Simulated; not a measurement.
**Formation energy of ZrPt**

```yaml
crystal:
  lattice:
    - [1.72605, -5.20636, 0.00000]
    - [1.72605, 5.20636, 0.00000]
    - [0.00000, 0.00000, 4.31053]
  atoms:
    - { symbol: Zr, position: [0.85831, 0.14169, 0.75000] }
    - { symbol: Zr, position: [0.14169, 0.85831, 0.25000] }
    - { symbol: Pt, position: [0.59193, 0.40807, 0.75000] }
    - { symbol: Pt, position: [0.40807, 0.59193, 0.25000] }
```

The cell comes from a relaxation on PAW files under the same functional, begun from a database entry that needn't be the ground state.

All numbers are PBE results (scalar-relativistic) from the program, with a Γ-centred 11×11×9 k mesh, Fermi–Dirac smearing of 0.05 eV, no spin polarisation. Methods: LAPW: all electrons, basis error target 0.5 meV/atom; PAW: frozen-core files, cutoff 420 eV; crystal datasets: all electrons, by PAW datasets that the program makes for each cell.

The elements are taken as Pt fcc, Zr hcp, each relaxed on PAW files under the same functional and computed by the same method as the compound; zero-point and thermal terms are left out.

Spin–orbit coupling is left out, which matters for the heavy atoms.

Q: What is the formation energy by LAPW, and how far do the other methods lie from it?

A: -1.102 eV/atom; PAW 0.0 meV/atom; crystal datasets 0.0 meV/atom. The compound is bound against these elements; other compounds of the system weren't compared.

Q: Give the LAPW value for one formula unit in kJ/mol.

A: -1.102 eV/atom × 2 atoms × 96.485 kJ/(mol·eV) = -212.7 kJ/mol, at zero temperature and without zero-point motion.

Time and hardware: 3 timed runs behind this (inputs of 4 atoms) needed 16 s to 4.5 min of wall time each, on one thread of Intel Xeon 6975P-C (Granite Rapids). Launch command: `dft run input.yaml --threads 1 --pin off --max-ram 3072MiB --backend cpu --events-out ev --progress --plain --runs-dir out`. The hosts were shared with other jobs. The program was a development build.
